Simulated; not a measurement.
Computed with an electronic-structure code, DFT PBE, scalar-relativistic, plane waves, PAW. Cutoff 420 eV, Γ-centred meshes of about 0.25 Å⁻¹ or finer for metals and 0.3 Å⁻¹ for insulators (2π included), Gaussian smearing. No spin polarisation.

All energies are static (0 K, no zero-point motion).

Two relaxed structures of In2TeBr4:

A.

```yaml
crystal:
  lattice:
    - [-3.91625, 3.91625, 4.29951]
    - [3.91625, -3.91625, 4.29951]
    - [3.91625, 3.91625, -4.29951]
  atoms:
    - { symbol: In, position: [0.75000, 0.25000, 0.50000] }
    - { symbol: In, position: [0.25000, 0.75000, 0.50000] }
    - { symbol: Te, position: [0.00000, 0.00000, 0.00000] }
    - { symbol: Br, position: [0.25134, 0.25134, 0.50268] }
    - { symbol: Br, position: [0.25134, 0.74866, 0.00000] }
    - { symbol: Br, position: [0.74866, 0.74866, 0.49732] }
    - { symbol: Br, position: [0.74866, 0.25134, 0.00000] }
```

B.

```yaml
crystal:
  lattice:
    - [5.50314, -5.51196, 0.00000]
    - [5.50314, 5.51196, 0.00000]
    - [-0.01569, 0.00000, 4.40388]
  atoms:
    - { symbol: In, position: [0.50000, 0.00000, 0.50000] }
    - { symbol: In, position: [0.00000, 0.50000, 0.50000] }
    - { symbol: Te, position: [0.00000, 0.00000, 0.00000] }
    - { symbol: Br, position: [0.25276, 0.25276, 0.99998] }
    - { symbol: Br, position: [0.74759, 0.25241, 0.00000] }
    - { symbol: Br, position: [0.74724, 0.74724, 0.00002] }
    - { symbol: Br, position: [0.25241, 0.74759, 0.00000] }
```

**Question.** Which is lower in energy, and by how much?

**Answer.** A is lower, by 6 meV/atom. A has space group I4/mmm (No. 139), 37.7 Å³/atom and a gap of 1.28 eV on its mesh; B has space group C2/m (No. 12), 38.2 Å³/atom and a gap of 0.82 eV. In A, In has 8 Br at 3.51 Å, 2 In at 4.30 Å and 4 Te at 4.47 Å; Te has 4 Br at 2.78 Å and 8 In at 4.47 Å; around Br lie 1 Te at 2.78 Å and 4 In at 3.51 Å. In B, In has 8 Br at 3.52–3.53 Å; Te has 4 Br at 2.78 Å; around Br on a site of symmetry m lie 1 Te at 2.78 Å and 4 In at 3.53 Å; 1 more site not described. Both come from trial cells of a structure search, whose lowest cell (Pm, 39.4 Å³/atom) lies 101 meV/atom below the lower of the two.

These runs have no spin–orbit coupling, which can matter for Te. Kohn–Sham gaps at this level usually fall short of measured ones. The missing spin–orbit coupling can work the other way here. Cells relaxed within their symmetry can be saddle points. Some candidate types were left out of the draw beforehand, so a known form may be missing.

Cost: 3 of the runs behind this (PBE cell relaxation; inputs of 7 atoms) took 3.6 to 19 min of wall time each, on one thread of AMD EPYC (Zen 3). Launch command: `dft run input.yaml --threads 1 --pin off --max-ram 2560MiB --backend cpu --events-out ev --progress --plain --runs-dir out`. The hosts were shared with other jobs. The program was a development build.
